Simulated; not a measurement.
Relaxed free-standing sheet of LuP:

```
Lu P
1.0
     4.46146    0.00000    0.00000
    -2.23073    3.86374    0.00000
     0.00000    0.00000   28.00000
Lu P
1 1
Direct
  0.33333 0.66667 0.50000
  0.66667 0.33333 0.50000
```

Theory: DFT PBE+D3(BJ), scalar-relativistic, plane waves, PAW. Plane waves to 420 eV, a k mesh through Γ of 9×9×1 on the computed 2-atom cell and Gaussian smearing (0.02 eV); no spin polarisation. No periodic images along c.

| Item | Value |
| --- | --- |
| Band gap on the sampled k points | 1.76 eV |
| Least direct gap | 2.09 eV |
| Ionisation potential from the Kohn-Sham band edge | 4.68 eV |
| Electron affinity from the Kohn-Sham band edge | 2.92 eV |
| Bader charges (e) | Lu1 1.75, P2 -1.75 |

Path Γ–M–K–Γ, 16 steps a segment, one row in 2; levels in eV from the Fermi level, bands counted among those of the PAW valence electrons:

| k (1/Å) | point | band 13 | band 14 | band 15 | band 16 | band 17 | band 18 |
| --- | --- | --- | --- | --- | --- | --- | --- |
| 0.000 | Γ | -1.94 | -1.94 | -1.19 | 0.90 | 2.89 | 2.89 |
| 0.102 |  | -2.00 | -1.91 | -1.20 | 0.94 | 2.87 | 2.88 |
| 0.203 |  | -2.14 | -1.81 | -1.21 | 1.06 | 2.81 | 2.88 |
| 0.305 |  | -2.33 | -1.66 | -1.22 | 1.22 | 2.73 | 2.88 |
| 0.406 |  | -2.52 | -1.47 | -1.23 | 1.41 | 2.64 | 2.89 |
| 0.508 |  | -2.67 | -1.26 | -1.24 | 1.58 | 2.55 | 2.88 |
| 0.610 |  | -2.77 | -1.25 | -1.06 | 1.71 | 2.37 | 2.48 |
| 0.712 |  | -2.83 | -1.26 | -0.91 | 1.68 | 2.16 | 2.44 |
| 0.813 | M | -2.84 | -1.26 | -0.86 | 1.63 | 2.14 | 2.42 |
| 0.872 |  | -2.83 | -1.26 | -0.87 | 1.62 | 2.12 | 2.33 |
| 0.930 |  | -2.81 | -1.25 | -0.92 | 1.61 | 2.08 | 2.17 |
| 0.989 |  | -2.77 | -1.24 | -1.00 | 1.58 | 2.00 | 2.05 |
| 1.048 |  | -2.72 | -1.23 | -1.09 | 1.55 | 1.86 | 2.03 |
| 1.107 |  | -2.66 | -1.22 | -1.19 | 1.51 | 1.74 | 2.02 |
| 1.165 |  | -2.60 | -1.28 | -1.21 | 1.48 | 1.65 | 2.03 |
| 1.224 |  | -2.56 | -1.35 | -1.21 | 1.46 | 1.60 | 2.04 |
| 1.282 | K | -2.54 | -1.37 | -1.20 | 1.45 | 1.58 | 2.04 |
| 1.400 |  | -2.59 | -1.30 | -1.21 | 1.50 | 1.65 | 2.01 |
| 1.517 |  | -2.66 | -1.22 | -1.21 | 1.70 | 1.83 | 1.94 |
| 1.635 |  | -2.67 | -1.24 | -1.23 | 1.73 | 2.08 | 2.25 |
| 1.752 |  | -2.58 | -1.39 | -1.23 | 1.53 | 2.35 | 2.99 |
| 1.869 |  | -2.41 | -1.59 | -1.22 | 1.31 | 2.59 | 2.99 |
| 1.987 |  | -2.20 | -1.77 | -1.21 | 1.11 | 2.76 | 2.90 |
| 2.104 |  | -2.01 | -1.90 | -1.20 | 0.96 | 2.86 | 2.88 |
| 2.221 | Γ | -1.94 | -1.94 | -1.19 | 0.90 | 2.89 | 2.89 |

Spin-orbit coupling is left out, which matters for the bands of heavy elements. The sheet is a generated trial structure of the honeycomb type, which may not exist.

The PBE+D3(BJ) single point behind this (2 atoms in its input) took 43 s of wall time on 2 threads of Arm Neoverse V1, with a peak memory of 0.66 GiB. Launch command: `dft run input.yaml --threads 2 --pin off --max-ram 5632MiB --backend cpu --events-out ev --progress --plain --runs-dir out`. The host was shared with other jobs. The program was a development build.
